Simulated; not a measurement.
Theory: DFT PBE, scalar-relativistic, plane waves, PAW. Cutoff 420 eV, Γ-centred meshes of about 0.25 Å⁻¹ or finer for metals and 0.3 Å⁻¹ for insulators (2π included), Gaussian smearing. No spin polarisation.

These are static total energies at zero pressure.

Two relaxed structures of Hf2H5:

1.

```
CELL_PARAMETERS angstrom
2.89166 -1.77399 0.00000
2.89166 1.77399 0.00000
-2.11064 0.00000 5.36749
ATOMIC_POSITIONS crystal
Hf 0.16864 0.34220 0.25183
Hf 0.65780 0.83136 0.74817
H 0.03018 0.22858 0.87500
H 0.77142 0.96982 0.12500
H 0.48396 0.76828 0.36708
H 0.23172 0.51604 0.63292
H 0.76528 0.23472 0.50000
```

2.

```
CELL_PARAMETERS angstrom
3.20885 0.00000 0.00000
-1.60443 2.77895 0.00000
0.00000 0.00000 16.54389
ATOMIC_POSITIONS crystal
Hf 0.33333 0.66667 0.58809
Hf 0.00000 0.00000 0.76320
Hf 0.66667 0.33333 0.41191
Hf 0.00000 0.00000 0.23680
H 0.00000 0.00000 0.02273
H 0.00000 0.00000 0.97727
H 0.66667 0.33333 0.53879
H 0.00000 0.00000 0.63987
H 0.33333 0.66667 0.71603
H 0.66667 0.33333 0.81968
H 0.33333 0.66667 0.46121
H 0.00000 0.00000 0.36013
H 0.66667 0.33333 0.28397
H 0.33333 0.66667 0.18032
```

Question: Which would you expect to be lower, and how large is the difference?

Answer: Cell 2 is lower, by 8 meV/atom. Cell 1 has space group C2 (No. 5), 7.9 Å³/atom and no gap on its mesh; cell 2 has space group P-3m1 (No. 164), 10.5 Å³/atom and no gap. Counting H atoms around Hf (those within 1.25 times the shortest such distance or 1.15 times the sum of covalent radii; a slash parts the counts of unlike sites), cell 1 has Hf 9 and cell 2 has Hf 7/8. Cell 2 holds H–H pairs as short as in free H₂ molecules (shortest 0.75 Å); in cell 1 the shortest H–H distance is 1.90 Å. Both come from trial cells of a structure search.

For metals, differences of a few meV/atom aren't resolved. Weakly bound directions are ill-defined at this level, which has no dispersion term (P-3m1), and this can change margins and order among such cells. These runs have no spin–orbit coupling, which can matter for Hf. With hydrogen, zero-point motion can shift such differences by 10 meV/atom or more. Cell 2 has imaginary phonons (to 209i cm⁻¹), so it is a saddle point at this level. With atoms moved at random, cell 1 came back.

Wall time of the runs, where recorded: PBE cell relaxation (2 runs, 7 to 14 atoms), 41 s to 5.2 min each on one thread; PBE phonon run, 62 min on 3 threads. They ran on Intel Xeon at 2.7 GHz. Launch command of the longest: `dft run input.yaml --threads 3 --pin off --max-ram 7680MiB --backend cpu --events-out ev --progress --plain --runs-dir out`. Each time covers all that its run computed. The hosts were shared, and the program was a development build.
